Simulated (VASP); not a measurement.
Set up this calculation in VASP 6.6.1, as the native input.

| Item | Value |
| --- | --- |
| Task | relaxation of cell and atoms |
| Functional | PBE |
| Potentials or basis | VASP PAW PBE potentials, release 64 (Mg, Zn, O) |
| Cutoff | 520 eV |
| k mesh | 10 × 10 × 10 |
| Occupations | gaussian, width 0.03 eV |
| Spin | no spin polarisation |
| Further INCAR settings | ALGO = Normal; EDIFF = 1e-06; IBRION = 2; EDIFFG = -0.01; NSW = 90; ISIF = 3 |

The structure of MgZn2O3 lies in POSCAR:

```
MgZn2O3
1.0
   -1.6350000000      1.6350000000      6.9150000000
    1.6350000000     -1.6350000000      6.9150000000
    1.6350000000      1.6350000000     -6.9150000000
Mg Zn O
1 2 3
Direct
    0.0000000000      0.0000000000      0.0000000000
    0.6664497500      0.6664497500      0.0000000000
    0.3335502500      0.3335502500      0.0000000000
    0.7500000000      0.2500000000      0.5000000000
    0.0818510500      0.5818510500      0.5000000000
    0.4181489500      0.9181489500      0.5000000000
```

The cell was built by a generator and needn't be a form met in nature.

These files were run (other wordings do the same):

INCAR

```
SYSTEM = MgZn2O3
  PREC = Accurate
  ENCUT = 520
  EDIFF = 1E-6
  ISMEAR = 0
  SIGMA = 0.03
  LREAL = .False.
  LASPH = .True.
  NELM = 120
  ALGO = Normal
  ISIF = 3
  LWAVE = .False.
  LCHARG = .False.
  GGA = PE
  IBRION = 2
  NSW = 90
  EDIFFG = -0.01
  KPAR = 4
```

KPOINTS

```
Automatic mesh
0
Gamma
  10 10 10
  0 0 0
```

Potentials or basis: VASP PAW PBE potentials, release 64 (Mg, Zn, O).

The run is started by

```sh
$ cat potpaw_PBE.64/Mg/POTCAR potpaw_PBE.64/Zn/POTCAR potpaw_PBE.64/O/POTCAR > POTCAR
$ mpirun -np 4 vasp_std > vasp.out
```

Results of the run:

- Relaxed volume: 12.31 Å³/atom
- Relaxed cell: a = 7.249 Å, b = 7.249 Å, c = 7.249 Å, α = 153.85°, β = 153.85°, γ = 37.31°
- Space group after relaxing (to 0.05 Å): I-4m2 (No. 119)
- Energy gained by relaxing: 0.3 meV/atom
- Ionic steps: 9
- Pressure after relaxing: 0.0 GPa
- Largest force after relaxing: 0.006 eV/Å
- Band gap on the k mesh: 1.39 eV, direct

Run time: 17 min on 4 MPI ranks on Intel(R) Xeon(R) Platinum 8488C (Sapphire Rapids), on a shared host, peak memory 0.56 GiB a rank.
